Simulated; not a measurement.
Level: a composed functional ({exchange: rpw86, correlation: pbe}), no spin polarisation; 420 eV; 5×5×2 (shifted by 0, 0.5, 0 steps) mesh; fermi-dirac occupations (width 0.1 eV); the program, fixed geometry. The cell carries a charge of +1 e on a uniform background.

Computed maps in the lattice plane spanned by a (left to right, 4.36 Å, 13 points from zero) and b (bottom to top, 4.43 Å, 13 points from zero), 59° apart, at height 0.760 along c. The fields are smooth PAW ones with compensation charges, not the true ones near nuclei.

Valence density. Digits on a logarithmic scale: 0 up to 0.03 e/Å³, each further digit a factor of 1.6, 9 from 1.3 e/Å³ up:
```
9996567776899
9998667777799
9999677657889
9998667723777
7787666764677
6788766677777
6799976567776
5699997555555
4589999654444
4468999754444
5445787655666
8655566656799
9965556666899
```

ELF. Ten even steps from '0' (0.00) to '9' (0.88):
```
9632578874258
9852388678437
6753278103734
3443268200473
3222247810286
4322324886687
3210022479987
3200002246775
3210001233333
2221001233222
2222212232222
3223222332234
6423456652356
```

Q: The cell is K₂Zn₂CdP₂. Which atoms lie within 0.2 Å of this plane, and where (fractions of a and b)?

A: P at (0.65, 0.68), Zn at (0.30, 0.34), Cd at (0.00, 0.88). The whole cell:
```xyz
7
Lattice="2.1408 3.7950 0.0098 -2.2125 3.8364 -0.0058 0.0387 0.0057 10.8116" Properties=species:S:1:pos:R:3 pbc="T T T"
P     0.0151    2.6077    2.6544
P    -0.0925    5.0890    8.2233
Zn   -0.0766    2.4603    8.0791
Zn   -0.1002    4.9379    2.6636
K     2.0748    3.8856   10.7723
K    -0.0684    7.5329    5.1909
Cd   -1.9006    3.3748    8.0995
```

Origin: a cell with a point defect, so it need not be a known compound. Caveats: the k mesh is coarse if the cell is a metal; atoms or cell far from equilibrium; charged cell with a uniform background.

The run behind this (7 atoms in its input) took 1.8 min of wall time on one thread (processor not recorded). The program was a development build.
